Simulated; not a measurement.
Level of theory: DFT PBE, scalar-relativistic, plane waves, PAW. All cells share a 420 eV cutoff and Γ-centred k meshes spaced at most about 0.3 Å⁻¹ (about 0.25 or finer for metals, 2π included). Spin is collinear.

Temperature and zero-point effects are left out.

Two forms of MoRu₃W were relaxed alike.

A. (opposed, unequal moments (Mo +1.0, W -0.1, Ru -0.6 μB) on the magnetic atoms; signs in the order of the file 0 0 + 0 −)

```xyz
5
Lattice="4.8759 0.0000 0.0000 0.0000 4.8759 0.0000 0.0000 0.0000 4.8040" Properties=species:S:1:pos:R:3 pbc="T T T"
Ru    0.0000    2.4380    2.4020
Ru    2.4380    0.0000    2.4020
Mo    2.4380    2.4380    0.0000
W     2.4380    2.4380    2.4020
Ru    0.0000    0.0000    2.4020
```

B. (parallel moments up to 1.9 μB)

```xyz
5
Lattice="4.5431 0.0000 0.0000 0.0000 4.5431 0.0000 0.0000 0.0000 4.5431" Properties=species:S:1:pos:R:3 pbc="T T T"
Mo    0.0000    0.0000    0.0000
Ru    0.0000    2.2716    0.0000
Ru    0.0000    0.0000    2.2716
Ru    2.2716    0.0000    0.0000
W     2.2716    2.2716    2.2716
```

**Question.** Which would you expect to be lower, and how large is the difference?

**Answer.** B is lower, by 106 meV/atom. A has space group P4/mmm (No. 123), 22.8 Å³/atom and no gap on its mesh; B has the antiperovskite type, space group Pm-3m (No. 221), 18.8 Å³/atom and no gap. Counting all near atoms (those within 1.25 times the shortest distance at each site; a plus sign parts nearer from farther groups), A has Mo 2, Ru 4, W 6 and B has Mo 6, Ru 2, W 12+8. Their magnetic states differ too, which can make part of the margin. The denser one is the lower, and pressure would at first widen the difference. Even the lower one lies +1.93 eV/atom against the reference forms of the elements (uncorrected), so neither is stable at this level. Both come from invented guesses. The lowest form computed isn't among them: it has the antiperovskite type, space group Pm-3m (No. 221), 19.7 Å³/atom and lies 105 meV/atom below the best shown.

Spin–orbit coupling, which can matter for W, is left out. The magnetic state reached may not be the lowest. Cells relaxed within their symmetry can be saddle points. Some types were kept out of the candidates beforehand, so the set may lack a known form.
